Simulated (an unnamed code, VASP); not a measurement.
**Two plane-wave programs on P**

INCAR

```
SYSTEM = P
PREC = Accurate
ENCUT = 600
EDIFF = 1E-6
ISMEAR = 0
SIGMA = 0.1
LREAL = .False.
LASPH = .True.
NELM = 100
ALGO = Normal
ISIF = 3
LWAVE = .False.
LCHARG = .False.
GGA = PE
IBRION = 2
NSW = 90
EDIFFG = -0.04
```

The input KPOINTS:

```
regular mesh
0
Gamma
  6 6 4
  0 0 0
```

Contents of POSCAR:

```
P
1.0
    3.4568826400      0.0000000000      0.0000000000
   -1.7284413200      2.9937481800      0.0000000000
    0.0000000000      0.0000000000      3.7853421900
P
3
Direct
    0.0000000000      0.5000000000      0.3333333300
    0.5000000000      0.5000000000      0.6666666700
    0.5000000000      0.0000000000      0.0000000000
```

Input for the unnamed code:

```yaml
crystal:
  lattice:
    - [3.45688264, 0.0, 0.0]
    - [-1.72844132, 2.99374818, 0.0]
    - [0.0, 0.0, 3.78534219]
  atoms:
    - { symbol: P, position: [0.0, 0.5, 0.33333333] }
    - { symbol: P, position: [0.5, 0.5, 0.66666667] }
    - { symbol: P, position: [0.5, 0.0, 0.0] }
basis:
  ecutwfc: 420
kpoints:
  mp_grid: { grid: [6, 6, 4] }
hamiltonian:
  xc: pbe
scf:
  occupations: { method: gaussian, width: 0.1 }
  lower_state_search: "off"
output:
  forces: true
  stress: true
  eigenvalues: true
relax:
  adjacent_minimum: "off"
  f_tol: 0.04
  max_steps: 70
  cell: { stress_tol: 0.4 }
```

Alike in both runs: task relaxation of cell and atoms; functional PBE; k mesh 6 × 6 × 4; occupations gaussian, width 0.1 eV; no spin polarisation.

```csv
,VASP,unnamed code
version,VASP 6.6.1,unnamed code
potentials or method,"VASP PAW PBE potentials, release 64 (P)","scalar-relativistic, plane waves, PAW"
plane-wave cutoff (eV),600,420
valence electrons in the cell,15,15
```

The unnamed code gave:

- gap on the k mesh at the Fermi level, each at its own relaxed structure (eV): none
- relaxed volume (Å³/atom): 15.90
- relaxed cell length with the largest relative difference (Å): 3.348
- energy change over the relaxation (meV/atom): -560

Question: Estimate VASP's values.

Answer: gap on the k mesh at the Fermi level, each at its own relaxed structure (eV): none; relaxed volume (Å³/atom): 15.85; relaxed cell length with the largest relative difference (Å): 3.343; energy change over the relaxation (meV/atom): -552.

A gap of «none» marks a metal or a gap that the smearing closes.

Caveats: the k mesh is coarse (spacing up to 0.41 Å⁻¹), so the values aren't converged; the volume moved by over 15 % (VASP).

Cost of the runs:

- unnamed code: 21 s of wall time on 1 thread of an Arm Neoverse V1, started by `dft run input.yaml --threads 1 --pin off --max-ram 2560MiB --backend cpu --events-out ev --progress --plain --runs-dir out`.

Each time is that of a single run on a host shared with other jobs, which can slow it. The unnamed code's time covers its whole relaxation, of 13 steps. The unnamed code was a development build.
